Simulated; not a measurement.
# Mg2Si: the cost of one run

Computed with an electronic-structure code (DFT PBE, scalar-relativistic, plane waves, PAW, unless a step's input says otherwise).

## (1) The system as given

It takes space group Pnma (No. 62, orthorhombic). The conventional cell has a = 6.995 Å, b = 4.181 Å, c = 7.990 Å, α = 90.00°, β = 90.00°, γ = 90.00°. Around Mg (site symmetry m) lie 5 Si at 2.78 to 3.07 Å. Mg (site symmetry m) is surrounded by 4 Si at 2.64 to 2.75 Å and 2 Mg at 3.02 Å. Around Si (site symmetry m) lie 9 Mg at 2.64 to 3.07 Å.

Structure file:

```xyz
12
Lattice="6.9950 0.0000 0.0000 0.0000 4.1813 0.0000 0.0000 0.0000 7.9900" Properties=species:S:1:pos:R:3 pbc="T T T"
Mg    0.2257    1.0453    6.6756
Mg    3.7232    1.0453    5.3095
Mg    6.7692    3.1360    1.3145
Mg    3.2717    3.1360    2.6806
Mg    0.9756    1.0453    3.5166
Mg    4.4730    1.0453    0.4784
Mg    6.0194    3.1360    4.4734
Mg    2.5219    3.1360    7.5116
Si    1.7709    1.0453    1.0005
Si    5.2683    1.0453    2.9945
Si    5.2241    3.1360    6.9896
Si    1.7266    3.1360    4.9955
```

(A quick probe on a coarse mesh, which set the mesh and smearing, is not shown.)

## (3) Full relaxation

Contents of input.yaml:

```yaml
crystal:
  lattice:
    - [6.99495107, 0.0, 0.0]
    - [0.0, 4.18131603, 0.0]
    - [0.0, 0.0, 7.99003278]
  atoms:
    - { symbol: Mg, position: [0.03227109, 0.25, 0.83548834] }
    - { symbol: Mg, position: [0.53227109, 0.25, 0.66451166] }
    - { symbol: Mg, position: [0.96772891, 0.75, 0.16451166] }
    - { symbol: Mg, position: [0.46772891, 0.75, 0.33548834] }
    - { symbol: Mg, position: [0.13946621, 0.25, 0.44012498] }
    - { symbol: Mg, position: [0.63946621, 0.25, 0.05987502] }
    - { symbol: Mg, position: [0.86053379, 0.75, 0.55987502] }
    - { symbol: Mg, position: [0.36053379, 0.75, 0.94012498] }
    - { symbol: Si, position: [0.25316266, 0.25, 0.12521597] }
    - { symbol: Si, position: [0.75316266, 0.25, 0.37478403] }
    - { symbol: Si, position: [0.74683734, 0.75, 0.87478403] }
    - { symbol: Si, position: [0.24683734, 0.75, 0.62521597] }
basis:
  ecutwfc: 420
kpoints:
  mp_grid: { grid: [6, 10, 6] }
hamiltonian:
  xc: pbe
scf:
  occupations: { method: gaussian, width: 0.1 }
output:
  forces: true
  stress: true
  eigenvalues: true
relax:
  adjacent_minimum: "off"
  f_tol: 0.01
  max_steps: 80
  cell: { stress_tol: 0.05 }
```

Run with:

```bash
dft run input.yaml --threads 1 --pin off --max-ram 2560MiB --backend cpu --events-out ev --progress --plain --runs-dir out
```

Q: Estimate wall time and peak memory on 1 thread of Arm Neoverse V1, shared host.

About 4.5 min, with a peak of 1 GiB.
